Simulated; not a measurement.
## V2Te6Mo (R-3) at 2 levels of theory

One geometry, relaxed with PBE; plane waves with PAW potentials, scalar-relativistic. Collinear spin, ending at 0.7 μB a primitive cell. Gaps are the least over mesh and band path; pressure is positive in compression.

```cif
data_structure
_symmetry_space_group_name_H-M 'R-3:H'
_symmetry_Int_Tables_number 148
_cell_length_a 6.1823
_cell_length_b 6.1823
_cell_length_c 23.3194
_cell_angle_alpha 90.000
_cell_angle_beta 90.000
_cell_angle_gamma 120.000
_cell_volume 771.89
loop_
_atom_site_label
_atom_site_type_symbol
_atom_site_symmetry_multiplicity
_atom_site_Wyckoff_symbol
_atom_site_fract_x
_atom_site_fract_y
_atom_site_fract_z
_atom_site_occupancy
V1 V 6 c 0.00000 0.00000 0.33333 1
Te1 Te 18 f 0.00594 0.33335 0.25723 1
Mo1 Mo 3 a 0.00000 0.00000 0.00000 1
```

| level | cutoff (eV) | k mesh | gap (eV) | pressure (GPa) | largest moment (μB) |
| --- | --- | --- | --- | --- | --- |
| PBE | 420 | 6×6×6 | 0 | 0.0 | 0.82 |

Question: What comes out on the same cell with r2SCAN?

Answer:
| level | cutoff (eV) | k mesh | gap (eV) | pressure (GPa) | largest moment (μB) |
| --- | --- | --- | --- | --- | --- |
| r2SCAN | 500 | 6×6×6 | 0 | 0.9 | 1.41 |

The state reached may not be the lowest one. Spin-orbit coupling matters for the bands of heavy elements and is left out. The cell holds layers, chains or molecules and no dispersion correction was added, so their binding is poorly described.

Another cell of V2Te6Mo relaxed alike, in P-6m2, lies 52 meV/atom lower, so this cell isn't the stable form at this level.

The cell was found from a structure generator's guess, not taken from experiment.

Run times: 4 of the runs behind this (inputs of 9 atoms) took 3.7 to 17 min of wall time each, on 4 threads of AMD EPYC (Zen 3) or Arm Neoverse V2. Of these: r2SCAN single point, 9 min; PBE cell relaxation (2 runs), 4.7 to 17 min each. Launch command: `dft run input.yaml --threads 4 --pin off --max-ram 8192MiB --backend cpu --events-out ev --progress --plain --runs-dir out`. This isn't a like-for-like benchmark. The hosts were shared with other jobs. The program was a development build.
